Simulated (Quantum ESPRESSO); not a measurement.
TePd:

```
Pd Te
1.0
     0.00000    3.31060    3.31060
     3.31060    0.00000    3.31060
     3.31060    3.31060    0.00000
Pd Te
1 1
Direct
  0.00000 0.00000 0.00000
  0.25000 0.25000 0.25000
```

Measurements of this composition are mostly on another form, of space group No. 194.

- Program: Quantum ESPRESSO 7.5
- Task: single point
- Functional: PBE
- Potentials or basis: SSSP 1.3 efficiency PBE
- Cutoff: 816 eV
- Density cutoff: 5987 eV
- k mesh: 7 × 7 × 7
- Occupations: fermi-dirac, width 0.05 eV
- Spin: no spin polarisation

On this cell: pressure -8.8 GPa; largest force zero by symmetry; band gap on the k mesh none (metal or under the smearing width).

The same run follows on a disturbed copy (atoms moved at random, drawn with an rms of 0.05 Å):

```xyz
2
Lattice="0.0000 3.3106 3.3106 3.3106 0.0000 3.3106 3.3106 3.3106 0.0000" Properties=species:S:1:pos:R:3 pbc="T T T"
Pd    0.0035    0.0118    0.0065
Te    1.6795    1.6814    1.6092
```

Q: What does the disturbed cell give?

A: The energy (extrapolated to zero smearing) moves by +1.3 meV/atom; pressure -8.8 GPa; largest force 0.100 eV/Å; band gap on the k mesh none (metal or under the smearing width).

Forces on the atoms (eV/Å):
```
Pd   0.038  0.030 -0.087
Te  -0.038 -0.030  0.087
```

Of two timed runs behind this (PBE single point; inputs of 2 atoms), the shorter took 31 s of wall time and the longer 3.4 min, on one thread of Arm Neoverse V2. Launch command of the longer: `OMP_NUM_THREADS=1 pw.x -in pw.in > pw.out`. The hosts were shared with other jobs, which can slow a run.
